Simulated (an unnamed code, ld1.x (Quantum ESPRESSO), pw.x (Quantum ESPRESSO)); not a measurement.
**From atom to crystal: TM potential for Ge**

Ge, norm-conserving Troullier–Martins (Kleinman–Bylander form), made with ld1.x (Quantum ESPRESSO) 7.5 (PBE, scalar-relativistic). Core [Ar] 3d10, reference 4s2 4p2. Waves: 4s (bound): rc 1.80 bohr; 4p (bound): rc 2.25 bohr; 4d channel at 0.4 Ry: rc 2.00 bohr. Local part: all-electron potential smoothed inside 1.60 bohr (lloc = -1). Core correction: none.

Atomic tests: cutoffs needed: 18 Ry and 40 Ry (the cutoffs (Ry, on a coarse ladder) from which the occupation-weighted sum of valence levels, in a spherical-Bessel basis at the reference potential, stays within 10 and 1 mRy of its value at 400 Ry); ghost test: no extra level below or beside the all-electron valence levels (s, p, d, f tested) (spherical-Bessel basis up to 400 Ry, 20 bohr box); largest excitation error: +108 meV (all-electron minus pseudo) for 4s1 4p0, out of 7 test configurations.

Crystal test: bcc Ge in pw.x 7.5, no spin, 14³ k-points, Fermi–Dirac smearing 0.01 Ry, cutoffs 50/200 Ry. The reference is all-electron LAPW (unnamed code) with the same functional, mesh and smearing; V0 and B0 come from Birch–Murnaghan fits to the pressures at five volumes. Errors are pseudo minus all-electron; Δ is the rms difference of the E(V) curves that follow from these fits, minima aligned, over ±6 % about the mean V0. Mesh and smearing are coarse, so the numbers serve the comparison and aren't converged zero-temperature values; the lattice is a test structure that the element need not adopt.

| V (Å³/atom) | P all-electron (GPa) | P pseudo (GPa) |
| --- | --- | --- |
| 18.392 | 3.30 | 2.25 |
| 18.876 | 1.36 | 0.36 |
| 19.360 | -0.33 | -1.29 |
| 19.844 | -1.80 | -2.71 |
| 20.328 | -3.08 | -3.96 |

All-electron: a0 = 3.377 Å (V0 = 19.26 Å³/atom), B0 = 64.5 GPa.

Pseudopotential: mean pressure error (GPa): -0.96; a0 (Å): 3.361; a0 error (%): -0.50; B0 error (%): +4.1; Δ (meV/atom): 4.1.

Task: At the middle volume, how do free energy and pressure move when the wave cutoff is lowered (ecutrho kept at four times it)?

Result:

```
cutoff (Ry)  shift of F (meV/atom)  shift of P (GPa)
         22                 +198.3             +0.75
         30                  +85.3             -1.35
         40                   +9.6             -0.52
```

The run at the middle volume (104 k-points, 5 iterations) took about 5.9 s on one core of a shared host (Neoverse-V1, 32 threads, 247 GiB, load 8).
